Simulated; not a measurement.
Level of theory: DFT PBE, scalar-relativistic, plane waves, PAW. Settings: cutoff 420 eV, Γ-centred meshes spaced at most about 0.3 Å⁻¹, and about 0.25 Å⁻¹ or finer for metals (2π included), Gaussian smearing. No spin polarisation.

Temperature and zero-point effects are left out.

**Question.** Which of these relaxed structures of Be2SbP3 is the lowest in energy?
A.

```cif
data_structure
_symmetry_space_group_name_H-M 'P3m1'
_symmetry_Int_Tables_number 156
_cell_length_a 3.9995
_cell_length_b 3.9995
_cell_length_c 8.2923
_cell_angle_alpha 90.000
_cell_angle_beta 90.000
_cell_angle_gamma 120.000
_cell_volume 114.87
loop_
_atom_site_label
_atom_site_type_symbol
_atom_site_symmetry_multiplicity
_atom_site_Wyckoff_symbol
_atom_site_fract_x
_atom_site_fract_y
_atom_site_fract_z
_atom_site_occupancy
Be1 Be 1 b 0.33333 0.66667 0.65677 1
Be2 Be 1 b 0.33333 0.66667 0.31852 1
Sb1 Sb 1 a 0.00000 0.00000 0.68284 1
P1 P 1 c 0.66667 0.33333 0.30795 1
P2 P 1 c 0.66667 0.33333 0.04240 1
P3 P 1 a 0.00000 0.00000 0.99151 1
```

B.

```cif
data_structure
_symmetry_space_group_name_H-M 'P6/mmm'
_symmetry_Int_Tables_number 191
_cell_length_a 5.5730
_cell_length_b 5.5730
_cell_length_c 3.3611
_cell_angle_alpha 90.000
_cell_angle_beta 90.000
_cell_angle_gamma 120.000
_cell_volume 90.40
loop_
_atom_site_label
_atom_site_type_symbol
_atom_site_symmetry_multiplicity
_atom_site_Wyckoff_symbol
_atom_site_fract_x
_atom_site_fract_y
_atom_site_fract_z
_atom_site_occupancy
Be1 Be 2 c 0.33333 0.66667 0.00000 1
Sb1 Sb 1 a 0.00000 0.00000 0.00000 1
P1 P 3 g 0.50000 0.00000 0.50000 1
```

C.

```cif
data_structure
_symmetry_space_group_name_H-M 'P1'
_symmetry_Int_Tables_number 1
_cell_length_a 3.7105
_cell_length_b 5.9288
_cell_length_c 10.5455
_cell_angle_alpha 102.095
_cell_angle_beta 95.501
_cell_angle_gamma 91.453
_cell_volume 225.55
loop_
_atom_site_label
_atom_site_type_symbol
_atom_site_symmetry_multiplicity
_atom_site_Wyckoff_symbol
_atom_site_fract_x
_atom_site_fract_y
_atom_site_fract_z
_atom_site_occupancy
Be1 Be 1 a 0.87510 0.53188 0.50779 1
Be2 Be 1 a 0.04789 0.70223 0.21852 1
Be3 Be 1 a 0.94093 0.69676 0.90168 1
Be4 Be 1 a 0.09486 0.10897 0.30173 1
Sb1 Sb 1 a 0.55432 0.04896 0.60217 1
Sb2 Sb 1 a 0.48543 0.17296 0.98889 1
P1 P 1 a 0.41486 0.61839 0.81943 1
P2 P 1 a 0.61895 0.29522 0.33443 1
P3 P 1 a 0.40655 0.48493 0.60837 1
P4 P 1 a 0.53904 0.51728 0.19223 1
P5 P 1 a 0.01506 0.86895 0.44059 1
P6 P 1 a 0.00702 0.95346 0.08418 1
```

D.

```cif
data_structure
_symmetry_space_group_name_H-M 'P1'
_symmetry_Int_Tables_number 1
_cell_length_a 3.6225
_cell_length_b 5.4475
_cell_length_c 6.0639
_cell_angle_alpha 75.170
_cell_angle_beta 77.852
_cell_angle_gamma 71.422
_cell_volume 108.56
loop_
_atom_site_label
_atom_site_type_symbol
_atom_site_symmetry_multiplicity
_atom_site_Wyckoff_symbol
_atom_site_fract_x
_atom_site_fract_y
_atom_site_fract_z
_atom_site_occupancy
Be1 Be 1 a 0.55841 0.70649 0.07653 1
Be2 Be 1 a 0.44109 0.39649 0.87750 1
Sb1 Sb 1 a 0.03491 0.25766 0.58908 1
P1 P 1 a 0.96285 0.86543 0.21997 1
P2 P 1 a 0.07062 0.79566 0.83959 1
P3 P 1 a 0.93212 0.28970 0.08590 1
```

E.

```cif
data_structure
_symmetry_space_group_name_H-M 'Cmm2'
_symmetry_Int_Tables_number 35
_cell_length_a 6.3577
_cell_length_b 6.6912
_cell_length_c 7.6698
_cell_angle_alpha 90.000
_cell_angle_beta 90.000
_cell_angle_gamma 90.000
_cell_volume 326.28
loop_
_atom_site_label
_atom_site_type_symbol
_atom_site_symmetry_multiplicity
_atom_site_Wyckoff_symbol
_atom_site_fract_x
_atom_site_fract_y
_atom_site_fract_z
_atom_site_occupancy
Be1 Be 4 e 0.50000 0.75425 0.03637 1
Sb1 Sb 2 a 0.00000 0.00000 0.30253 1
P1 P 2 a 0.00000 0.00000 0.84551 1
P2 P 4 d 0.73106 0.00000 0.04533 1
```

**Answer.** C. The next of these, D, lies 139 meV/atom higher. Forms: C P1; D P1; E Cmm2; A P3m1; B P6/mmm. C holds P–P pairs (shortest 2.20 Å); D holds P–P units of three or more atoms (shortest 2.22 Å); E holds P–P units of three or more atoms (shortest 2.30 Å); A holds P–P nets (shortest 2.20 Å) (bonds between like non-metal atoms; other contacts aren't counted). Origin: A, B and E, invented; C and D, each invented, then shaken at random and relaxed again. Shaken at random and relaxed again, E falls into D, 139 meV/atom lower, so it is a saddle point or a shallow minimum.

The k mesh leaves some 4 meV/atom of noise in the energy of each metallic cell. Weakly bound directions are ill-defined at this level, which has no dispersion term (Cmm2, P3m1), and this can change margins and order among such cells. These runs have no spin–orbit coupling, which can matter for Sb. Cells without such a test can be saddle points. Some structure types and database cells were kept out of the candidates from the start, so a known form may be missing.
